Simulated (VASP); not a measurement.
# H₂Te: 2 changes to a working input (ionisation energy of a molecule)

H₂Te, molecule in box, 3 atoms in the cell. PBE; PAW potentials Te, H (PBE set).

This input works:

INCAR.step1:
```
PREC = Accurate
ENCUT = 320
EDIFF = 1E-6
ISMEAR = 0
SIGMA = 0.01
LREAL = F
LASPH = T
ALGO = All
NELM = 120
LWAVE = F
LCHARG = F
GGA = PE
ISYM = 0
ISEARCH = 1
IDIPOL = 4
DIPOL = 0.5 0.5 0.5
LDIPOL = T
```

INCAR.step2, as INCAR.step1 but for:
```
- NELM = 120
+ NELM = 200
+ ISPIN = 2
+ MAGMOM = 0.33 0.33 0.33
+ NUPDOWN = 1
+ NELECT = 7.0
```

KPOINTS:
```
Automatic mesh
0
Gamma
  1 1 1
  0 0 0
```

POSCAR:
```
TeH2
1.0
   11.9300000000      0.0000000000      0.0000000000
    0.0000000000     11.9300000000      0.0000000000
    0.0000000000      0.0000000000     11.9300000000
Te H
1 2
Direct
    0.5603570656      0.4433297710      0.5337525553
    0.5317784321      0.5808692760      0.5338969821
    0.4396429344      0.4191307240      0.4661030179
```

Commands (each step's output is kept before the next begins):
```
cat potpaw_PBE.64/Te/POTCAR potpaw_PBE.64/H/POTCAR > POTCAR
cp INCAR.step1 INCAR
mpirun -np 4 vasp_gam > vasp.out
rm WAVECAR CHG
cp INCAR.step2 INCAR
mpirun -np 4 vasp_gam > vasp.out
```

Change A:

```
(step 2)
- ISPIN = 2
- MAGMOM = 0.33 0.33 0.33
- NUPDOWN = 1
```

Change B:

Vacuum between images (Å): 10 becomes 2.

```
(POSCAR)
-   11.9300000000      0.0000000000      0.0000000000
-    0.0000000000     11.9300000000      0.0000000000
-    0.0000000000      0.0000000000     11.9300000000
+    3.9300000000      0.0000000000      0.0000000000
+    0.0000000000      3.9300000000      0.0000000000
+    0.0000000000      0.0000000000      3.9300000000
-    0.5603570656      0.4433297710      0.5337525553
-    0.5317784321      0.5808692760      0.5338969821
-    0.4396429344      0.4191307240      0.4661030179
+    0.6832213213      0.3279705262      0.6024600471
+    0.5964673525      0.7454886673      0.6028984724
+    0.3167786787      0.2545113327      0.3971015276
```

How does each of the changed runs end?

## Answer

- A: The run ends normally, but its results are wrong: vertical ionisation energy 9.353 in place of 8.967 eV. Cation without spin.
- B: The run ends normally, but its results are wrong: vertical ionisation energy 6.331 in place of 8.967 eV. Box far too small (2 Å between images).

Taking one electron from a closed shell leaves an unpaired one.
The molecule overlaps its periodic images.

The working inputs serve as the yardstick here. Their own meshes and cutoffs needn't be converged.

Timing: 4 timed runs behind this (inputs of 3 atoms) took 13 s to 14 min of wall time each, on 4 MPI ranks of AMD EPYC 7R13 (Zen 3). For example: PBE relaxation, 14 min. The hosts were shared with other jobs, which can slow a run.
